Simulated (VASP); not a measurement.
# VSe (Pm-3m) in VASP: a series of runs, part 2 of 2

VASP 6.6.1.

**4. Single point, PBEsol+U, collinear spin, ferromagnetic start**

Input file INCAR:

```
PREC = Accurate ; ENCUT = 520
EDIFF = 1E-6 ; ISMEAR = 0
SIGMA = 0.05 ; LREAL = F
LASPH = T ; NELM = 150
ALGO = Normal ; ISIF = 2
LWAVE = F ; LCHARG = T
ISPIN = 2 ; MAGMOM = 2 0
LORBIT = 11 ; NUPDOWN = 2
LMAXMIX = 4 ; LDAU = T
LDAUTYPE = 2 ; LDAUL = 2 -1
LDAUU = 3 0 ; LDAUJ = 0 0
LDAUPRINT = 1 ; GGA = PS
LELF = T ; LVHAR = T
```

Input file KPOINTS:

```
Automatic mesh
0
Gamma
  6 6 6
```

Input file POSCAR:

```
VSe
1.0
    3.3195141700      0.0000000000      0.0000000000
    0.0000000000      3.3195141700      0.0000000000
    0.0000000000      0.0000000000      3.3195141700
V Se
1 1
Direct
    0.0000000000      0.0000000000      0.0000000000
    0.5000000000      0.5000000000      0.5000000000
```

Potentials or basis: VASP PAW PBE potentials, release 64 (V_sv, Se).

On the command line:

```bash
> cat potpaw_PBE.64/V_sv/POTCAR potpaw_PBE.64/Se/POTCAR > POTCAR
> mpirun -np 1 vasp_std > vasp.out
```

OUTCAR:

```text
PREC = Accurate
   ENCUT = 520
   EDIFF = 1E-6
   ISMEAR = 0
   LREAL = F
   LASPH = T
   NELM = 150
   ISIF = 2
   ISPIN = 2
   LORBIT = 11
   NUPDOWN = 2
   GGA = PS

 ion  position               nearest neighbor table
   1  0.000  0.000  0.000-
   2  0.500  0.500  0.500-

  LATTYP: Found a simple cubic cell.
 ALAT       =     3.3195141700

  Lattice vectors:

 A1 = (   3.3195141700,   0.0000000000,   0.0000000000)
[... 935 lines left out ...]
  in kB     -122.7403717   -122.7403717   -122.7403717      0.0000000     -0.0000000      0.0000000
  external PRESSURE =    -122.7403717 kB  Pullay stress =       0.0000000 kB

 VOLUME and BASIS-vectors are now :
 -----------------------------------------------------------------------------
  energy-cutoff  :      520.00
  volume of cell :       36.58
      direct lattice vectors                 reciprocal lattice vectors
     3.319514170  0.000000000  0.000000000     0.301248902  0.000000000  0.000000000
     0.000000000  3.319514170  0.000000000     0.000000000  0.301248902  0.000000000
     0.000000000  0.000000000  3.319514170     0.000000000  0.000000000  0.301248902

 POSITION                                       TOTAL-FORCE (eV/Angst)
 -----------------------------------------------------------------------------------
      0.00000      0.00000      0.00000         0.000000      0.000000      0.000000
      1.65976      1.65976      1.65976         0.000000      0.000000      0.000000
 -----------------------------------------------------------------------------------
    total drift:                               -0.000000      0.000000     -0.000000

  FREE ENERGIE OF THE ION-ELECTRON SYSTEM (eV)
  ---------------------------------------------------
  free  energy   TOTEN  =       -11.0558288871 eV

  energy  without entropy=      -11.0493948824  energy(sigma->0) =      -11.05261188

 total charge

# of ion       s       p       d       tot
------------------------------------------
    1        2.174   6.085   2.992  11.251
    2        1.477   2.249   0.061   3.787
--------------------------------------------------
tot          3.651   8.334   3.053  15.037

 magnetization (x)

# of ion       s       p       d       tot
------------------------------------------
    1        0.017   0.020   2.077   2.115
    2        0.003  -0.315   0.014  -0.298
--------------------------------------------------
tot          0.020  -0.295   2.092   1.817
```

OSZICAR:

```text
N       E                     dE             d eps       ncg     rms          rms(c)
DAV:   1     0.145973293151E+03    0.14597E+03   -0.94164E+03  1120   0.131E+03
DAV:   2    -0.539718372462E+01   -0.15137E+03   -0.14805E+03  1174   0.364E+02
DAV:   3    -0.124094837344E+02   -0.70123E+01   -0.68082E+01  1484   0.730E+01
DAV:   4    -0.125194320850E+02   -0.10995E+00   -0.10980E+00  1156   0.809E+00
DAV:   5    -0.125205858010E+02   -0.11537E-02   -0.11536E-02  1360   0.883E-01    0.126E+01
DAV:   6    -0.116855221192E+02    0.83506E+00   -0.21906E+01  1304   0.414E+01    0.107E+01
DAV:   7    -0.110153840557E+02    0.67014E+00   -0.48240E+00  1274   0.233E+01    0.203E+00
DAV:   8    -0.110215460432E+02   -0.61620E-02   -0.27442E-01  1144   0.344E+00    0.122E+00
DAV:   9    -0.110375755685E+02   -0.16030E-01   -0.14254E-02  1278   0.992E-01    0.654E-01
DAV:  10    -0.110450315394E+02   -0.74560E-02   -0.16921E-02  1246   0.768E-01    0.517E-01
DAV:  11    -0.110519933088E+02   -0.69618E-02   -0.23204E-02  1248   0.607E-01    0.302E-01
DAV:  12    -0.110555575003E+02   -0.35642E-02   -0.17250E-02  1188   0.548E-01    0.981E-02
DAV:  13    -0.110557514720E+02   -0.19397E-03   -0.22528E-03  1212   0.290E-01    0.538E-02
DAV:  14    -0.110558137176E+02   -0.62246E-04   -0.59847E-05  1180   0.526E-02    0.192E-02
DAV:  15    -0.110558253562E+02   -0.11639E-04   -0.33896E-05  1102   0.227E-02    0.929E-03
DAV:  16    -0.110558269349E+02   -0.15787E-05   -0.17576E-06   676   0.939E-03    0.568E-03
DAV:  17    -0.110558287432E+02   -0.18083E-05   -0.11260E-05   846   0.158E-02    0.148E-03
DAV:  18    -0.110558288871E+02   -0.14383E-06   -0.58975E-07   560   0.578E-03
   1 F= -.11055829E+02 E0= -.11052612E+02  d E =-.643400E-02  mag=     2.0000
```

It took 44 s on 1 thread of Intel Xeon Platinum 8175M at 2.50GHz (Skylake/Cascade Lake), shared host; peak memory 0.17 GiB.

What came out:

```yaml
Free_energy: -11.0558 eV
Pressure: -12.3 GPa
Net_moment: 2.00 μB per cell
Site_moments: V +2.12; Se -0.30 μB
Valence_electrons_inside_the_program's_atomic_spheres: V 11.25; Se 3.79
```

Eigenvalues of the final occupation matrices:
| site | spin | trace | eigenvalues |
| --- | --- | --- | --- |
| site 1 d | 1 | 2.55 | 0.34 0.34 0.62 0.62 0.62 |
| site 1 d | 2 | 0.46 | 0.06 0.06 0.06 0.15 0.15 |

Caveat: the PAW data sets were made with another functional, which shifts forces and pressure a little; the total moment is fixed, so each spin has its own Fermi level.

**5. Single point, PBEsol+U, collinear spin, ferromagnetic start**

Input file INCAR:

```
ALGO = Normal
EDIFF = 1E-6
ENCUT = 520
GGA = PS
ISIF = 2
ISMEAR = 0
ISPIN = 2
LASPH = True
LCHARG = False
LDAU = True
LDAUJ = 0 0
LDAUL = 2 -1
LDAUPRINT = 1
LDAUTYPE = 2
LDAUU = 6 0
LMAXMIX = 4
LORBIT = 11
LREAL = False
LWAVE = False
MAGMOM = 2 0
NELM = 120
PREC = Accurate
SIGMA = 0.05
```

Input file KPOINTS:

```
k-points
0
Gamma
  6 6 6
```

POSCAR is that of step 4.

On the command line:

```bash
> cat potpaw_PBE.64/V_sv/POTCAR potpaw_PBE.64/Se/POTCAR > POTCAR
> mpirun -np 1 vasp_std > vasp.out
```

Wall time 70 s (1 thread of Intel Xeon Platinum 8175M at 2.50GHz (Skylake/Cascade Lake), shared host); peak memory 0.17 GiB.

It converged, with:

| Item | Value |
| --- | --- |
| Free energy | -9.4482 eV |
| Pressure | -3.5 GPa |
| Band gap on the k mesh | none (metal or under the smearing width) |
| Net moment | 3.03 μB per cell |
| Site moments | V +2.94; Se -0.33 μB |
| Valence electrons inside the program's atomic spheres | V 11.33; Se 3.84 |

Levels at points of the mesh, in eV from the Fermi level:
Spin up:
| k point | band 7 | band 8 | band 9 | band 10 | band 11 | band 12 | band 13 | band 14 |
| --- | --- | --- | --- | --- | --- | --- | --- | --- |
| (0.00, 0.00, 0.00) | -2.51 | -1.14 | -1.14 | -1.14 | -0.20 | -0.20 | -0.20 | 1.44 |
| (0.50, 0.00, 0.00) | -2.38 | -2.38 | -2.06 | -0.09 | 0.03 | 2.35 | 2.35 | 4.23 |
| (0.50, 0.50, 0.00) | -5.17 | -2.52 | -0.84 | -0.84 | -0.39 | 0.02 | 0.50 | 2.17 |
| (0.50, 0.50, 0.50) | -5.32 | -5.32 | 0.06 | 0.06 | 1.95 | 1.95 | 1.95 | 1.98 |
Spin down:
```csv
k point,band 6,band 7,band 8,band 9,band 10,band 11
"(0.00, 0.00, 0.00)",-1.27,-1.27,-1.27,1.86,1.86,2.74
"(0.50, 0.00, 0.00)",-6.59,-1.07,-1.07,3.28,5.23,5.56
"(0.50, 0.50, 0.00)",-5.06,-5.06,0.15,0.50,4.04,4.04
"(0.50, 0.50, 0.50)",-4.58,-4.58,-4.58,3.08,3.08,3.08
```

Eigenvalues of the final occupation matrices:
```csv
site,spin,trace,eigenvalues
site 1 d,1,3.00,0.58 0.58 0.58 0.63 0.63
site 1 d,2,0.12,0.01 0.01 0.03 0.03 0.03
```

Caveat: the PAW data sets were made with another functional, which shifts forces and pressure a little. The state reached can hang on the start; a lower one may exist.

**6. Overview**

```csv
spin,U,fixed moment (μB),k mesh,supercell matrix,further INCAR settings,gap on the mesh (eV),pressure (GPa),moment (μB)
"collinear, ferrimagnetic start",V d U = 3 eV,-,5 × 5 × 5,"[0, 1, 1, 1, 0, 1, 1, 1, 0]",ALGO = Fast; EDIFF = 1e-07; NBANDS = 31,none,-9.7,2.00
"collinear, random start",V d U = 3 eV,-,6 × 6 × 6,-,ALGO = Fast; EDIFF = 1e-06; NBANDS = 20,none,-5.7,2.97
"collinear, ferromagnetic start",V d U = 3 eV,2,6 × 6 × 6,-,ALGO = Normal; EDIFF = 1e-06,-,-12.3,2.00
"collinear, ferromagnetic start",V d U = 6 eV,-,6 × 6 × 6,-,ALGO = Normal; EDIFF = 1e-06,none,-3.5,3.03
```

Alike in all rows: task single point; level PBEsol+U; potentials or basis VASP PAW PBE potentials, release 64 (V_sv, Se); cell as given; cutoff (eV) 520; smearing gaussian 0.05 eV.

Every run on the cell as given and a fine mesh finds a metal.

Caveats: the PAW data sets were made with another functional, which shifts forces and pressure a little; the total moment is fixed, so each spin has its own Fermi level (some runs).

Absolute energies hang on the potentials; compare differences alone.
